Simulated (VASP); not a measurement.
**AlGaN2 in VASP 6.6.1, single-point calculation**

INCAR

```
GGA = PE
ISMEAR = -1
LCHARG = .FALSE.
NBANDS = 14
ISIF = 2
LWAVE = .FALSE.
IBRION = -1
NELM = 62
PREC = Accurate
LREAL = .FALSE.
ENCUT = 520
LASPH = .TRUE.
SIGMA = 0.02
NELECT = 26.02
NSW = 0
EDIFF = 1E-7
```

KPOINTS

```
KPOINTS created by Atomic Simulation Environment
0
Gamma
10 10 10
0 0 0
```

POSCAR

```
Al Ga N
 1.0000000000000000
     1.5242979416219806    0.8800538269039762    5.1771743941028330
    -1.5242979416219806    0.8800538269039762    5.1771743941028330
     0.0000000000000000   -1.7601076538579523    5.1771743940943331
 Al  Ga  N
   1   1   2
Cartesian
  1.5242979416219804  0.8800538269040047  5.1682808413119128
  0.0000000000000000 -0.0000000000249316  7.7444796057490608
 -0.0000000000000000 -0.0000000000186638  5.7975515012622925
 -0.0000000000000000 -0.0000000000439337 13.6470280148045671
```

The recommended PBE PAW datasets give the neutral cell 26 valence electrons.

Command

```
mpirun -np 1 vasp_std
```

OSZICAR

```
N       E                     dE             d eps       ncg     rms          rms(c)
DAV:   1     0.197971671112E+03    0.19797E+03   -0.13247E+04  3248   0.275E+03
DAV:   2    -0.118507016674E+02   -0.20982E+03   -0.20710E+03  4052   0.497E+02
DAV:   3    -0.305688051165E+02   -0.18718E+02   -0.18391E+02  3506   0.135E+02
DAV:   4    -0.312778087284E+02   -0.70900E+00   -0.70884E+00  5026   0.282E+01
DAV:   5    -0.312859789138E+02   -0.81702E-02   -0.81687E-02  3978   0.233E+00    0.119E+01
DAV:   6    -0.265248693731E+02    0.47611E+01   -0.24972E+01  4414   0.772E+01    0.389E+00
DAV:   7    -0.266097134356E+02   -0.84844E-01   -0.15674E+00  3632   0.147E+01    0.275E+00
DAV:   8    -0.266025799020E+02    0.71335E-02   -0.21129E-01  4964   0.100E+01    0.522E-01
DAV:   9    -0.265948883272E+02    0.76916E-02   -0.43040E-02  4974   0.517E+00    0.331E-01
DAV:  10    -0.265942793319E+02    0.60900E-03   -0.78998E-03  4482   0.134E+00    0.132E-01
DAV:  11    -0.265944892235E+02   -0.20989E-03   -0.11296E-03  4418   0.493E-01    0.374E-02
DAV:  12    -0.265944930135E+02   -0.37900E-05   -0.18448E-04  4430   0.172E-01    0.159E-02
DAV:  13    -0.265944982162E+02   -0.52026E-05   -0.33104E-05  4292   0.697E-02    0.149E-02
DAV:  14    -0.265944983159E+02   -0.99743E-07   -0.33776E-06  4290   0.289E-02    0.787E-03
DAV:  15    -0.265944979017E+02    0.41418E-06   -0.56496E-06  5218   0.351E-02    0.154E-03
DAV:  16    -0.265944979447E+02   -0.42980E-07   -0.65750E-07  3680   0.949E-03
   1 F= -.26594498E+02 E0= -.26594421E+02  d E =-.153702E-03
```

Standard output (part)

```
POSCAR found type information on POSCAR AlGaN
 POSCAR found :  3 types and       4 ions
 LDA part: xc-table for (Slater+PW92), standard interpolation
 POSCAR, INCAR and KPOINTS ok, starting setup
 WAVECAR not read
 entering main loop
 the old and the new charge density differ
    0.119E+01
|     Your highest band is occupied at some k-points! Unless you are          |
|     performing a calculation for an insulator or semiconductor, without     |
|     unoccupied bands, you have included TOO FEW BANDS!! Please increase     |
|     the parameter NBANDS in file INCAR to ensure that the highest band      |
|     is unoccupied at all k-points. It is always recommended to include      |
|     a few unoccupied bands to accelerate the convergence of                 |
|     molecular-dynamics runs (even for insulators or semiconductors),        |
|     since the presence of unoccupied bands improves wavefunction            |
|     prediction and helps to suppress 'band-crossings'.                      |
```

From OUTCAR

```
k-points           NKPTS =    116   k-points in BZ     NKDIM =    116   number of bands    NBANDS=     14

   NELECT =      26.0200    total number of electrons

   dimension x,y,z NGX =    42 NGY =   42 NGZ =   42
   dimension x,y,z NGXF=    84 NGYF=   84 NGZF=   84

  energy-cutoff  :      520.00
  volume of cell :       41.67
      direct lattice vectors                 reciprocal lattice vectors
     1.524297942  0.880053827  5.177174394     0.328019862  0.189382355  0.064385185
    -1.524297942  0.880053827  5.177174394    -0.328019862  0.189382355  0.064385185
     0.000000000 -1.760107654  5.177174394     0.000000000 -0.378764711  0.064385185

 k-points in reciprocal lattice and weights: KPOINTS created by Atomic Simulation Env
   0.00000000  0.00000000  0.00000000       0.001
   0.10000000  0.00000000  0.00000000       0.006
   0.20000000  0.00000000  0.00000000       0.006
   0.30000000  0.00000000  0.00000000       0.006
   0.40000000  0.00000000 -0.00000000       0.006
   0.50000000 -0.00000000  0.00000000       0.003
   0.10000000  0.10000000  0.00000000       0.006
   0.20000000  0.10000000  0.00000000       0.012
   ...

 E-fermi :   9.6229

 k-point     1 :       0.0000    0.0000    0.0000
  band No.  band energies     occupation
      1      -9.7403      2.00000
      2      -8.3468      2.00000
      3      -6.9112      2.00000
      4      -6.9112      2.00000
      5      -6.5878      2.00000
      6      -6.5878      2.00000
      7      -6.0563      2.00000
      8      -0.7910      2.00000
      9       5.3516      2.00000
     10       5.3516      2.00000
     11       5.8617      2.00000
     12       6.4163      2.00000
     13       6.4163      2.00000
     14       9.2643      2.00000

 k-point     2 :       0.1000    0.0000    0.0000
  band No.  band energies     occupation
      1      -9.6129      2.00000
      2      -8.3024      2.00000
      3      -6.8958      2.00000
      4      -6.8886      2.00000
      5      -6.6091      2.00000
      6      -6.5889      2.00000
      7      -5.9903      2.00000
      8      -0.6112      2.00000
      9       4.7631      2.00000
     10       5.2499      2.00000
     11       5.5445      2.00000
     12       5.8296      2.00000
     13       6.2395      2.00000
     14       9.9371      0.00000

 k-point     3 :       0.2000    0.0000    0.0000
  band No.  band energies     occupation
      1      -9.2691      2.00000
      2      -8.1884      2.00000
      3      -6.8334      2.00000
      4      -6.8326      2.00000
      5      -6.6400      2.00000
      6      -6.5871      2.00000
      7      -5.8161      2.00000
      8      -0.0961      2.00000
      9       3.4783      2.00000
     10       4.0188      2.00000
     11       5.0019      2.00000
     12       5.5271      2.00000
     13       5.8031      2.00000
     14      11.0445      0.00000

 k-point     4 :       0.3000    0.0000    0.0000
  band No.  band energies     occupation
      1      -8.8512      2.00000
      2      -8.0217      2.00000
      3      -6.7809      2.00000
      4      -6.7766      2.00000
      5      -6.5691      2.00000
      6      -6.5472      2.00000
      7      -5.5782      2.00000
      8       0.6189      2.00000
      9       2.1381      2.00000
     10       2.5111      2.00000
     11       4.7280      2.00000
     12       4.9989      2.00000
     13       5.3033      2.00000
     14      11.9015      0.00000

 ...

  Total        5.5153006      5.5153006      1.8130036      0.0000000      0.0000000      0.0000000
  in kB      212.0589583    212.0589583     69.7085574      0.0000000      0.0000000      0.0000000
  external PRESSURE =     164.6088247 kB  Pullay stress =       0.0000000 kB

 POSITION                                       TOTAL-FORCE (eV/Angst)
 -----------------------------------------------------------------------------------
      0.00000     -0.00000     15.52263         0.000000      0.000000     -0.027276
      0.00000     -0.00000      7.74448         0.000000      0.000000     -0.042532
      0.00000     -0.00000      5.79755         0.000000      0.000000     -0.065647
      0.00000     -0.00000     13.64703         0.000000     -0.000000      0.135455
 -----------------------------------------------------------------------------------
    total drift:                               -0.000000     -0.000000     -0.000271

  FREE ENERGIE OF THE ION-ELECTRON SYSTEM (eV)
  ---------------------------------------------------
  free  energy   TOTEN  =       -26.5944979447 eV

  energy  without entropy=      -26.5943442426  energy(sigma->0) =      -26.59442109
```

It converged. Results: pressure 16.5 GPa; largest force 0.14 eV/Å.

The cell is charged and sits in a uniform background.

On sound settings PBE gives a gap of 2.85 eV on its mesh and a pressure of 15.4 GPa for the intended cell.

The run took about 3.9 min on one core of a shared host (Intel Xeon Platinum 8488C) and held 0.3 GiB at most.
